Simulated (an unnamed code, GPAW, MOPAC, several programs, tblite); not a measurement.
## What each method gives for GeSe2 (1T monolayer)

GeSe2 (1T monolayer), relaxed with r2SCAN in the unnamed code, was computed with several methods. In-plane lattice: a = 3.605 Å, b = 3.605 Å, γ = 120.0°; thickness between the outer nuclei 2.98 Å. Ge is surrounded by 6 Se at 2.56 Å; Se is surrounded by 3 Ge at 2.56 Å. Simulation only: spin-unpolarised, and no claim that this is the phase found in nature.

```xyz
3
Lattice="3.6055 0.0000 0.0000 -1.8027 3.1225 0.0000 0.0000 0.0000 29.6069" Properties=species:S:1:pos:R:3 pbc="T T F"
Ge    0.0000    0.0000    9.0000
Se    0.0000    2.0816   10.4878
Se    1.8027    1.0408    7.5122
```
Two periodic directions, a and b.

Gaps and times are for a single point on this cell. Times are rough, from shared hosts (Arm Neoverse V1), and each method has its own mesh and cell size. PM6 (MOPAC): levels, charges or heat of formation failed a check of plausibility, so no values are given. PM6 (MOPAC), PM7 (MOPAC), GFN1-xTB (tblite), GFN2-xTB (tblite) treat a cluster of cells at its zone centre, which samples few k points: where these miss a band edge, the gap comes out too large for that reason alone. Gaps from k meshes are read at a limited set of points (mesh, symmetry points, PBE's band edges), so each method's own least gap may be somewhat smaller. xTB and the PM methods were fitted mostly to molecules, and can miss a solid's gap by electronvolts. Minimal bases can be far off for gaps. d marks a direct gap, i an indirect one (no mark: not told apart), a dash a value that wasn't computed or didn't pass its checks.

```
                              method              kind  gap (eV)  atoms computed  processor time
                         PM6 (MOPAC)    semi-empirical         –              27               –
                         PM7 (MOPAC)    semi-empirical      2.59              27               –
                   GFN1-xTB (tblite)     tight binding      1.71              27               –
                   GFN2-xTB (tblite)     tight binding      1.05              27               –
light PBE (260 eV and a coarse mesh)  light plane-wave      0.01               3             4 s
              PBE/single zeta (GPAW)       small basis    0.26 i               3               –
                                 PBE         semilocal      0.01               3            14 s
                              r2SCAN         semilocal    0.23 i               3            35 s
```

Against r2SCAN (0.23 eV) and with closed or daggered gaps left aside, the nearest gap at the points sampled is that of PBE/single zeta (GPAW) (+0.03 eV) and the farthest that of PM7 (MOPAC) (+2.36 eV). r2SCAN is only a yardstick of convenience: semilocal gaps usually lie below measured ones, which GLLB-SC and hybrids aim to mend.

With PBE the bands overlap or touch, or nearly. Semilocal functionals can close a real gap, so this doesn't show a metal; small gaps of other methods may in turn close between the points read or with spin-orbit coupling, and the solid may be a semimetal.

Spin-orbit coupling is left out.
